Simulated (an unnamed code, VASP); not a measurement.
One calculation of Te2Pt, two programs

```
Pt Te
1.0
     3.89400    0.00000    0.00000
    -1.94700    3.37230    0.00000
     0.00000    0.00000   32.00000
Pt Te
1 2
Direct
  0.00000 0.00000 0.50000
  0.33333 0.66667 0.54402
  0.66667 0.33333 0.45598
```

Alike in both runs: task single point; functional PBE; dispersion D3(BJ); k mesh 9 × 9 × 1; occupations gaussian, width 0.02 eV; no spin polarisation.

|  | VASP | unnamed code |
| --- | --- | --- |
| version | VASP 6.6.1 | unnamed code |
| potentials or method | VASP PAW PBE potentials, release 64 (Pt, Te) | scalar-relativistic, plane waves, PAW |
| plane-wave cutoff (eV) | 520 | 420 |
| valence electrons in the cell | 22 | 50 |

|  | VASP | unnamed code | unnamed code less VASP |
| --- | --- | --- | --- |
| gap on the k mesh at the Fermi level (eV) | 0.54 | 0.54 | +0.004 |
| least direct gap on the mesh (eV) | 1.25 | 1.26 | +0.008 |
| rms of the force components (eV/Å) | 0.227 | 0.237 | +0.0103 |

Atom by atom the forces differ by 0.010 eV/Å (rms over components). The two sets of potentials don't hold the same shells in valence.

Caveats: spin-orbit coupling is left out, which moves the levels of the heavy elements. PBE gaps usually lie below the measured ones, often by a third to a half.

Cost of the runs:

- unnamed code: 8.9 s of wall time on 1 thread of an Arm Neoverse V2, started by `dft run input.yaml --threads 1 --pin off --max-ram 3072MiB --backend cpu --events-out ev --progress --plain --runs-dir out`.

Each time is that of a single run on a host shared with other jobs, which can slow it. A run may also have computed things that aren't shown. The unnamed code was a development build. These times show the scale of the cost.
